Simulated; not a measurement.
All numbers below come from an electronic-structure code, DFT PBE, scalar-relativistic, plane waves, PAW. All cells share a 420 eV cutoff and Γ-centred k meshes spaced at most about 0.3 Å⁻¹ (about 0.25 or finer for metals, 2π included). No spin polarisation.

All energies are static (0 K, no zero-point motion).

Question: Which of these relaxed structures of Hf₄Br is the lowest in energy?
A. Space group P4/mmm (No. 123), tetragonal, a = 3.669 Å, c = 9.386 Å. Hf on a site of symmetry 4/mmm has 8 Hf at 3.05 Å and 4 Hf at 3.67 Å; Hf on a second site of symmetry 4/mmm has 4 Br at 2.59 Å, 2 Hf at 3.08 Å and 4 Hf at 3.67 Å; Hf on a site of symmetry 4mm is surrounded by 6 Hf at 3.05–3.22 Å and 4 Hf at 3.67 Å; Br has 4 Hf at 2.59 Å.
B. Space group R-3m (No. 166), trigonal, a = 5.983 Å, c = 14.371 Å. Hf on a site of symmetry -3m has 6 Hf at 2.95 Å; around Hf on a site of symmetry 2/m lie 6 Hf at 2.95–2.99 Å and 2 Br at 2.99 Å; Br is surrounded by 6 Hf at 2.99 Å.

Answer: A. The other, B, lies 0.45 eV/atom higher. Counting Hf atoms around Br (those within 1.25 times the shortest such distance or 1.15 times the sum of covalent radii, 1.27 where that leaves under three): A has Br 4; B has Br 6. Both come from invented guesses. The lowest form computed isn't among them: it has space group Cmmm (No. 65), 23.3 Å³/atom and lies 0.52 eV/atom below the best shown. Even the lowest of the cells shown lies +0.61 eV/atom against the elements.

These runs have no spin–orbit coupling, which can matter for Hf. A magnetic state wasn't ruled out in cells without spin, among them P4/mmm, R-3m. Cells relaxed within their symmetry can be saddle points. Some structure types and database cells were kept out of the candidates from the start, so a known form may be missing.
